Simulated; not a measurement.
Method: DFT PBE, scalar-relativistic, plane waves, PAW. All cells share a 420 eV cutoff and Γ-centred k meshes spaced at most about 0.3 Å⁻¹ (about 0.25 or finer for metals, 2π included). No spin polarisation.

The zero of energy is the elements' standard structures at the same level (O₂ as a molecule); no fitted shifts are applied.

All energies are static (0 K, no zero-point motion). Only the structures computed here compete, so a lower one can exist.

A search for La2Zr3O gave 4 distinct relaxed structures. Coordination counts La or Zr atoms around O (for each partner element, those within 1.25 times its shortest distance or 1.15 times the sum of covalent radii, where it is the nearest in units of that sum or under 1.3). Cells relaxed within their symmetry can be saddle points.

Question: Which structure of La2Zr3O came out lowest?

Answer: The one with space group R-3m (No. 166), reached from: Ce2Al3Fe type (R-3m). It has a = 6.472 Å, c = 11.146 Å, 22.5 Å³/atom, no gap on the mesh. La is surrounded by 1 La at 2.82 Å, 3 Zr at 2.97 Å, 6 Zr at 3.53 Å, 3 O at 3.76 Å and 3 La at 3.84 Å; Zr has 2 O at 2.63 Å, 2 La at 2.97 Å, 4 Zr at 3.24 Å and 4 La at 3.53 Å; O has 6 Zr at 2.63 Å. Its energy over the elements is −0.07 eV/atom. Whether it is stable depends on the other phases of the system, which aren't compared here. An observed structure of this formula, if there is one, may be missing.

```
La Zr O
1.0
     3.23625    1.86845    3.71530
    -3.23625    1.86845    3.71530
     0.00000   -3.73690    3.71530
La Zr O
2 3 1
Direct
  0.62671 0.62671 0.62671
  0.37329 0.37329 0.37329
  0.00000 0.50000 0.00000
  0.50000 0.00000 0.00000
  0.00000 0.00000 0.50000
  0.00000 0.00000 0.00000
```

Question: How much higher is the P6/mmm structure with 26.8 Å³/atom and coordination O 6 (reached from: YCo3B2 type (P6/mmm))?

Answer: 0.74 eV/atom. It has no gap on its mesh.

Question: How much higher is the P6/mmm structure with 26.7 Å³/atom and coordination O 6 (reached from: random cell)?

Answer: 0.50 eV/atom. It has no gap on its mesh.

Some types were kept out of the candidates beforehand, so the set may lack a known form.
